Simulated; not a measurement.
# ZnH (P1): convergence with smearing width

Aim: find how far smearing width must go before the results for ZnH settle, at r2SCAN. This setting moves, with any that are tied to it; all else stays.

Everything below comes from runs of the program. Logs are shortened: lines on timing, memory, paths and dates and some standing lists are left out, and cuts for length are marked.

### 1 The cell of the first run

The typed cell holds 2 atoms: a = 2.948 Å, b = 2.948 Å, c = 2.948 Å, α = 90.00°, β = 90.00°, γ = 90.00°.

The cell was built by a generator and needn't be a form met in nature.

The cell isn't the ideal one: atoms moved at random, drawn with an rms of 0.05 Å.

### 2 With smearing width 0.3 eV

File input.yaml:

```yaml
crystal:
  lattice:
    - [2.94801708, 0.0, 0.0]
    - [0.0, 2.94801708, 0.0]
    - [0.0, 0.0, 2.94801708]
  atoms:
    - { symbol: Zn, position: [0.518823, 0.503072, 0.496081] }
    - { symbol: H, position: [-0.001343, 0.010866, 0.009333] }
hamiltonian:
  xc: r2scan
  pseudopotentials: { kind: paw }
kpoints:
  mp_grid: { grid: [7, 7, 7] }
scf:
  occupations: { method: fermi_dirac, width: 0.3 }
output:
  forces: true
  stress: true
  eigenvalues: true
```

Potentials or basis: built-in PAW.

Command:

```sh
> dft run input.yaml --threads 2 --pin off --max-ram 5632MiB --backend cpu --events-out ev --progress --plain --runs-dir out
```

It took 6.8 s on 2 threads of Arm Neoverse V2, shared host; peak memory 0.41 GiB.

What came out:

```
Free energy            : -3339.9528 eV
Pressure               : -11.1 GPa
Largest force          : 0.138 eV/Å
Band gap on the k mesh : none (metal or under the smearing width)
```

### 3 With smearing width 0.2 eV

input.yaml, as its differences from that of step 2:

```diff
@@ -14,3 +14,3 @@
 scf:
-  occupations: { method: fermi_dirac, width: 0.3 }
+  occupations: { method: fermi_dirac, width: 0.2 }
 output:
```

Potentials or basis: built-in PAW.

Command:

```sh
> dft run input.yaml --threads 2 --pin off --max-ram 5632MiB --backend cpu --events-out ev --progress --plain --runs-dir out
```

Wall time 6.4 s (2 threads of Arm Neoverse V2, shared host); peak memory 0.41 GiB.

Results:

```yaml
Free_energy: -3339.9097 eV
Pressure: -11.3 GPa
Largest_force: 0.137 eV/Å
Band_gap_on_the_k_mesh: none (metal or under the smearing width)
```

### 4 With smearing width 0.15 eV

input.yaml, as its differences from that of step 3:

```diff
@@ -14,3 +14,3 @@
 scf:
-  occupations: { method: fermi_dirac, width: 0.2 }
+  occupations: { method: fermi_dirac, width: 0.15 }
 output:
```

Command:

```sh
> dft run input.yaml --threads 2 --pin off --max-ram 5632MiB --backend cpu --events-out ev --progress --plain --runs-dir out
```

Run time: 6.3 s. Hardware: 2 threads of Arm Neoverse V2, shared host; peak memory 0.41 GiB.

Results:

* Free energy: -3339.8941 eV
* Pressure: -11.4 GPa
* Largest force: 0.136 eV/Å
* Band gap on the k mesh: none (metal or under the smearing width)

### 5 With smearing width 0.1 eV

input.yaml, as its differences from that of step 4:

```diff
@@ -14,3 +14,3 @@
 scf:
-  occupations: { method: fermi_dirac, width: 0.15 }
+  occupations: { method: fermi_dirac, width: 0.1 }
 output:
```

Command:

```sh
> dft run input.yaml --threads 2 --pin off --max-ram 5632MiB --backend cpu --events-out ev --progress --plain --runs-dir out
```

It took 6 s on 2 threads of Arm Neoverse V2, shared host; peak memory 0.41 GiB.

Results:

```
Free energy            : -3339.8827 eV
Pressure               : -11.4 GPa
Largest force          : 0.135 eV/Å
Band gap on the k mesh : none (metal or under the smearing width)
```

### 6 With smearing width 0.05 eV

input.yaml, as its differences from that of step 5:

```diff
@@ -14,3 +14,3 @@
 scf:
-  occupations: { method: fermi_dirac, width: 0.1 }
+  occupations: { method: fermi_dirac, width: 0.05 }
 output:
```

Potentials or basis: built-in PAW.

Command:

```sh
> dft run input.yaml --threads 2 --pin off --max-ram 5632MiB --backend cpu --events-out ev --progress --plain --runs-dir out
```

Run time: 6.1 s. Hardware: 2 threads of Arm Neoverse V2, shared host; peak memory 0.41 GiB.

It converged, with:

```yaml
Free_energy: -3339.8752 eV
Pressure: -11.4 GPa
Largest_force: 0.135 eV/Å
Band_gap_on_the_k_mesh: none (metal or under the smearing width)
```

### 7 With smearing width 0.025 eV

input.yaml, as its differences from that of step 6:

```diff
@@ -14,3 +14,3 @@
 scf:
-  occupations: { method: fermi_dirac, width: 0.05 }
+  occupations: { method: fermi_dirac, width: 0.025 }
 output:
```

Command:

```sh
> dft run input.yaml --threads 2 --pin off --max-ram 5632MiB --backend cpu --events-out ev --progress --plain --runs-dir out
```

Run time: 6.1 s. Hardware: 2 threads of Arm Neoverse V2, shared host; peak memory 0.41 GiB.

The run converged. Its results:

```yaml
Free_energy: -3339.8726 eV
Pressure: -11.4 GPa
Largest_force: 0.135 eV/Å
Band_gap_on_the_k_mesh: none (metal or under the smearing width)
```

### 8 With smearing width 0.01 eV

input.yaml, as its differences from that of step 7:

```diff
@@ -14,3 +14,3 @@
 scf:
-  occupations: { method: fermi_dirac, width: 0.025 }
+  occupations: { method: fermi_dirac, width: 0.01 }
 output:
```

Command:

```sh
> dft run input.yaml --threads 2 --pin off --max-ram 5632MiB --backend cpu --events-out ev --progress --plain --runs-dir out
```

It took 6.1 s on 2 threads of Arm Neoverse V2, shared host; peak memory 0.41 GiB.

Results (log left out):

* Free energy: -3339.8712 eV
* Pressure: -11.4 GPa
* Largest force: 0.137 eV/Å
* Band gap on the k mesh: none (metal or under the smearing width)

### 9 With smearing width 0.005 eV

input.yaml, as its differences from that of step 8:

```diff
@@ -14,3 +14,3 @@
 scf:
-  occupations: { method: fermi_dirac, width: 0.01 }
+  occupations: { method: fermi_dirac, width: 0.005 }
 output:
```

Potentials or basis: built-in PAW.

Command:

```sh
> dft run input.yaml --threads 2 --pin off --max-ram 5632MiB --backend cpu --events-out ev --progress --plain --runs-dir out
```

What it wrote:

```text
Warning: RAYON_NUM_THREADS=2 ignored (pool sized by the plan → 2); use --threads N
Engine: dft, aarch64-unknown-linux-gnu
Pseudopotentials: kind: paw
Pseudopotential: Zn, paw, valence charge 12, recommended cutoff 500 eV (meta_gga), Zn.paw
Pseudopotential: H, paw, valence charge 1, recommended cutoff 500 eV (meta_gga), H.paw
Functional definition: r2SCAN
  parameter k0 = 0.174
  parameter k1 = 0.065
  parameter a1 = 4.9479
  exchange = r2scan_x(k0 = k0, k1 = k1, a1 = a1)
  correlation = r2scan_c
Crystal: 2 atoms, lattice volume = 25.621 Å³
Basis set: ecut = 500 eV, 619 PW (Γ), exchange–correlation on 96×96×96 points (64 copies of the dense FFT grid, shifted against one another)
Bands: 11, of which v1, the nominal top of the filled ones, is band 7 counted from 1 (6 counted from 0)
Symmetry: 1 space group operations
Space group: P1 (ITA 1), of the structure as read, at distance tolerance 2.9e-5 Å
k-points: 172 of 343 (time reversal used)
Non-local potential: Zn, projectors of the file, l = 0: 2, l = 1: 2, l = 2: 3, l = 3: 1
Non-local potential: H, projectors of the file, l = 0: 2, l = 1: 1
PAW form: soft (Blöchl's): semilocal exchange-correlation on the pseudo side does not see the compensation charge
PAW frozen core: Zn, regenerated for the run's functional (the file was generated under x = pbe(κ = 0.804, μ = 0.2195149727645171), c = pbe(β = 0.06672455060314922))
PAW one-centre angular grid: Zn, 590 points (default); XC on 261 of its mesh's 2673 points in the sphere
PAW one-centre angular grid: H, 302 points (default); XC on 160 Gauss nodes
Initial density: superposition of atomic densities (neutral atoms: chi_scale 0, normalization atom), corrected by the library's trained network
Initial wavefunctions: pseudopotential atomic-orbital guess
Functional: x = r2scan, c = r2scan; τ floored in thin density (d = 2e-4 eV/Å³)
SCF iter   1: F=—  HF=-3339.881525 eV  |F-HF|=—  |Δ(HF+E_count)|=         —  Δρ=1.89e-2  dr2=4.43e-2  dr2_τ=3.86e-4  ethr=1.77e-3  ⟨swp⟩=5.8  Hψ=11709  notcnv=0
preconditioner: auto → none  [metal: Δε(μ)=0.004 eV  Ē_g=14.764 eV  σ=0.005 eV  W_gap=0.19  n_scr=6 (ndim 8)  ℏωp=26.5 eV  f_vac=0.000  D(μ)=5.71/eV (n_scr^D=92)  sad-step TF]
SCF iter   2: F=—  HF=-3339.872327 eV  |F-HF|=—  |Δ(HF+E_count)|=   9.20e-3  Δρ=2.11e-3  dr2=1.12e-3  dr2_τ=2.08e-4  ethr=3.41e-4  ⟨swp⟩=2.3  Hψ=5118  notcnv=0  defer=76
SCF iter   3: F=—  HF=-3339.871024 eV  |F-HF|=—  |Δ(HF+E_count)|=   1.30e-3  Δρ=2.91e-3  dr2=1.17e-3  dr2_τ=5.18e-6  ethr=8.64e-6  ⟨swp⟩=2.3  Hψ=3717  notcnv=0  defer=76
SCF iter   4: F=—  HF=-3339.870792 eV  |F-HF|=—  |Δ(HF+E_count)|=   2.32e-4  Δρ=5.44e-4  dr2=4.42e-5  dr2_τ=5.81e-7  ethr=8.64e-6  ⟨swp⟩=3.0  Hψ=3603  notcnv=0  defer=76
SCF iter   5: F=—  HF=-3339.870802 eV  |F-HF|=—  |Δ(HF+E_count)|=   9.83e-6  Δρ=1.18e-4  dr2=1.98e-6  dr2_τ=3.44e-8  ethr=3.40e-7  ⟨swp⟩=2.7  Hψ=3626  notcnv=0  defer=76
SCF iter   6: F=—  HF=-3339.870803 eV  |F-HF|=—  |Δ(HF+E_count)|=   1.32e-6  Δρ=2.65e-5  dr2=1.25e-7  dr2_τ=6.76e-10  ethr=1.52e-8  ⟨swp⟩=2.1  Hψ=2903  notcnv=0  defer=76
SCF iter   7: F=-3339.870803 eV  HF=-3339.870803 eV  |F-HF|=2.08e-8  |Δ(HF+E_count)|=   1.65e-7  Δρ=6.54e-6  dr2=1.04e-8  dr2_τ=9.40e-11  ethr=7.69e-10  ⟨swp⟩=6.3  Hψ=9101  notcnv=0
SCF 1 converged in 7 iterations: F = -3339.870803 eV  dr2 = 1.04e-8
SCF converged after 7 iterations
Free energy (F): -3339.870803 eV
Harris-Foulkes:  -3339.870803 eV  (|F-HF|=2.08e-8)
Internal energy: -3339.870514 eV  (E = F + TS)
E sigma→0 (E₀):  -3339.870659 eV
Entropy (-TS):   -0.000289 eV (-0.145 meV/atom)
Fermi energy:    5.654408 eV
--- Per-component energies (eV) ---
  E_band       = -11.149905
  E_kinetic    = 139.485321
  E_local      = -1832.118078  (includes V_loc(G=0)·N_el)
  E_nonlocal   = 618.917391
  E_hartree    = 766.199004
  E_xc         = -129.965657
  E_vxc        = -62.001192  (∫ρ·V_xc dr)
  E_paw        = -1850.514172  (= ΣΔE_a)
  E_vpaw       = -411.203571  (= ΣTr[D̂ρ^β])
  E_aug_tail   = -0.000402  (compensation charges beyond the density's cutoff)
  E_vtau       = 3.373797  (kinetic-family band-sum trace: ∫τ·v_τ [+ j·A + Jᵃ·Aᵃ] dr)
  E_ewald      = -1051.691302
  E_core_change = -0.182619  (= ΣΔE_core)
  E_smearing   = -0.000289  (= −TS)
  E_closure    = -0.000000  (closes the sum)
  Σ components = -3339.870803   (vs F -3339.870803, Δ=0.00e0)
--- Forces (eV/Å), atoms counted from 1 ---
  atom   1  Zn     0.10931890    -0.04523371    -0.07397879
  atom   2  H     -0.10932104     0.04523717     0.07398500
  max |Σ_I F_I| component: 6.21e-6 eV/Å
--- Stress (GPa, compression-positive) ---
      -11.394070      -0.525753      -0.668334
       -0.525752     -11.494798       0.483001
       -0.668334       0.483001     -11.331677
  P = ⅓ Tr σ = -11.4068 GPa (-114.068 kbar)
--- Band table (eV; the first three rows and the last of 172) ---
  k-point 0: bands = ["-3.6061", "-2.0379", "-2.0374", "-1.4391", "-1.4377", "-1.4373", "10.2026", "14.7412", "14.7435", "14.7839", "18.0519"]
  k-point 1: bands = ["-3.2463", "-2.0263", "-1.9678", "-1.4732", "-1.4722", "-1.4349", "8.8278", "13.4403", "15.1567", "15.1902", "18.3569"]
  k-point 2: bands = ["-2.3031", "-2.0011", "-1.6844", "-1.5488", "-1.5477", "-1.4281", "5.7254", "13.2064", "16.3462", "16.3679", "19.2767"]
  k-point 171: bands = ["-1.8712", "-1.8446", "-1.7030", "-1.6585", "-1.4880", "0.5263", "3.4799", "11.4636", "14.7190", "16.3205", "18.2900"]
```

Wall time 6.6 s (2 threads of Arm Neoverse V2, shared host); peak memory 0.41 GiB.

What came out:

| Item | Value |
| --- | --- |
| Free energy | -3339.8708 eV |
| Pressure | -11.4 GPa |
| Largest force | 0.140 eV/Å |
| Band gap on the k mesh | none (metal or under the smearing width) |

### 10 Summary

| smearing width | energy less the tightest run, at zero smearing (meV/atom) | pressure (GPa) | largest force (eV/Å) | SCF cycles | CPU time (s) | peak memory (GiB) |
| --- | --- | --- | --- | --- | --- | --- |
| 0.3 eV | -2.82 | -11.12 | 0.138 | 7 | 13 | 0.41 |
| 0.2 eV | -1.94 | -11.30 | 0.137 | 7 | 12 | 0.41 |
| 0.15 eV | -1.58 | -11.36 | 0.136 | 7 | 12 | 0.41 |
| 0.1 eV | -1.28 | -11.40 | 0.135 | 6 | 12 | 0.41 |
| 0.05 eV | -0.85 | -11.42 | 0.135 | 6 | 12 | 0.41 |
| 0.025 eV | -0.35 | -11.41 | 0.135 | 6 | 12 | 0.41 |
| 0.01 eV | -0.05 | -11.40 | 0.137 | 6 | 12 | 0.41 |
| 0.005 eV | 0.00 | -11.41 | 0.140 | 7 | 13 | 0.41 |

Against the tightest run, the energy stays within 1 meV/atom from 0.05 eV on; the pressure stays within 0.1 GPa from 0.15 eV on; the largest force stays within 0.005 eV/Å from 0.3 eV on. Narrower smearing needs a denser k mesh, so at a fixed mesh the narrowest width isn't the most accurate. The tightest run that finished is the yardstick and may itself not be fully converged.

Caveats: the PAW data sets come from PBE, with cores solved anew for the run's functional, which leaves a small shift of forces and pressure.
